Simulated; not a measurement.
Free-standing sheet of LuSeI:

```
Lu Se I
1.0
     4.09755    0.00000    0.00000
    -2.04877    3.54858    0.00000
     0.00000    0.00000   32.00000
Lu Se I
1 1 1
Direct
  0.00000 0.00000 0.50753
  0.33333 0.66667 0.54864
  0.66667 0.33333 0.44383
```

Level of theory: DFT PBE+D3(BJ), scalar-relativistic, plane waves, PAW. Plane waves to 420 eV, a k mesh through Γ of 6×6×1 on the computed 3-atom cell and Gaussian smearing (0.02 eV); no spin polarisation. The sheet is isolated along c (Coulomb cut-off).

Without a field its gap is 2.84 eV.

**Question.** An external electric field is applied along +c with the atoms held. How do the gap, the energy and the largest force respond?

**Answer.** 
| field (V/Å) | gap | ΔE (meV/cell) | largest force (eV/Å) |
| --- | --- | --- | --- |
| -0.20 | 2.82 eV | -24.1 | 0.076 |
| +0.10 | 2.85 eV | 5.7 | 0.037 |
| +0.20 | 2.86 eV | 7.3 | 0.074 |
| +0.35 | 2.87 eV | 1.7 | 0.130 |

All gaps are read on the mesh alone.

Spin-orbit coupling is left out, which matters for the bands of heavy elements. The sheet is a generated trial structure of the 1T type, which may not exist.

The energies follow ΔE = −p·F − ½·α·F² with |p| = 0.078 e·Å and α = 0.421 e·Å²/V a cell (6.1 Å³ as a polarisability volume), for clamped atoms.

Wall time of the runs with 3 atoms in the input: PBE+D3(BJ) single point (4 runs), 27 to 29 s each; PBE+D3(BJ) cell relaxation, 49 s. They ran on 2 threads of Arm Neoverse N1. This isn't a like-for-like benchmark. The hosts were shared with other jobs. The program was a development build.
